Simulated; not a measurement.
# Zn₄S₃O: competing structures

Method: DFT PBE, scalar-relativistic, plane waves, PAW. Settings: cutoff 420 eV, Γ-centred meshes spaced at most about 0.3 Å⁻¹, and about 0.25 Å⁻¹ or finer for metals (2π included), Gaussian smearing. No spin polarisation.

The zero of energy is the elements' standard structures at the same level (O₂ as a molecule); no fitted shifts are applied.

These are static total energies at zero pressure. Larger cells and other orderings weren't all tried, so the list isn't exhaustive. Kohn–Sham gaps at this level usually fall short of measured ones. The zero gap of I4/mmm, Cmmm may come from the functional, which often closes small gaps. The reference form of S is held partly by dispersion forces, which this level lacks.

Invented guesses were relaxed alike, and ends that match in structure were merged. ΔE counts from the first row. Coordination counts O or S atoms around Zn (for each partner element, those within 1.25 times its shortest distance or 1.15 times the sum of covalent radii, where it is the nearest in units of that sum or under 1.3; a plus sign parts groups by distance over the sum of covalent radii; a slash parts the counts of unlike sites). The ends were matched against large subsets of the Crystallography Open Database and the Materials Project, so a missing match doesn't prove that a structure is unreported.

```csv
#,reached from,type and space group,atoms,Å³/atom,coordination,ΔE (meV/atom),gap on mesh (eV),in databases,checks
1,S and O ordered on zinc blende sites,P-4m2 (No. 115),8,17.9,Zn 4,0,1.35,no match,"phonons real on a 2×2×1 q mesh, imaginary between its points (to 15i cm⁻¹, which can come from the interpolation)"
2,S and O ordered on rock salt sites,I4/mmm (No. 139),8,15.1,Zn 4/5+1,285,0.00,no match,-
3,S and O ordered on rock salt sites,Cmmm (No. 65),8,15.1,Zn 4/6,328,0.00,no match,-
```

The lowest: Space group P-4m2 (No. 115), tetragonal, a = 3.732 Å, c = 10.270 Å. Zn on its first site is surrounded by 2 O at 2.09 Å and 2 S at 2.33 Å; around Zn on its second site lie 4 S at 2.33–2.34 Å; S on a site of symmetry 2mm is surrounded by 4 Zn at 2.33 Å; around S on a site of symmetry -4m2 lie 4 Zn at 2.34 Å; O is surrounded by 4 Zn at 2.09 Å. Its energy over the elements is −0.910 eV/atom. Whether it is stable depends on the other phases of the system, which aren't compared here. An observed structure of this formula, if there is one, may be missing.

```cif
data_structure
_symmetry_space_group_name_H-M 'P 1'
_symmetry_Int_Tables_number 1
_cell_length_a 3.7317
_cell_length_b 3.7317
_cell_length_c 10.2698
_cell_angle_alpha 90.000
_cell_angle_beta 90.000
_cell_angle_gamma 90.000
_cell_volume 143.01
loop_
_atom_site_label
_atom_site_type_symbol
_atom_site_fract_x
_atom_site_fract_y
_atom_site_fract_z
_atom_site_occupancy
Zn1 Zn 0.50000 0.00000 0.59096 1
Zn2 Zn 0.00000 0.50000 0.86285 1
Zn3 Zn 0.50000 0.00000 0.13715 1
Zn4 Zn 0.00000 0.50000 0.40904 1
S1 S 0.00000 0.00000 0.72662 1
S2 S 0.50000 0.50000 0.00000 1
S3 S 0.00000 0.00000 0.27337 1
O1 O 0.50000 0.50000 0.50000 1
```

The second: Space group I4/mmm (No. 139), tetragonal, a = 4.901 Å, c = 10.064 Å. Around Zn on a site of symmetry mmm lie 2 O at 2.45 Å and 4 S at 2.45–2.52 Å; Zn on a site of symmetry 4mm is surrounded by 1 O at 2.05 Å, 4 S at 2.50 Å and 1 S at 2.99 Å; S on a site of symmetry -4m2 is surrounded by 6 Zn at 2.50–2.52 Å; O is surrounded by 2 Zn at 2.05 Å and 4 Zn at 2.45 Å; 1 more site not described. Counting O or S atoms around Zn, the first has Zn 4 and the second has Zn 4/5+1. Shaken at random and relaxed again, row 1 came back. Cells without such a test can be saddle points. Some structure types and database cells were kept out of the candidates from the start, so a known form may be missing.
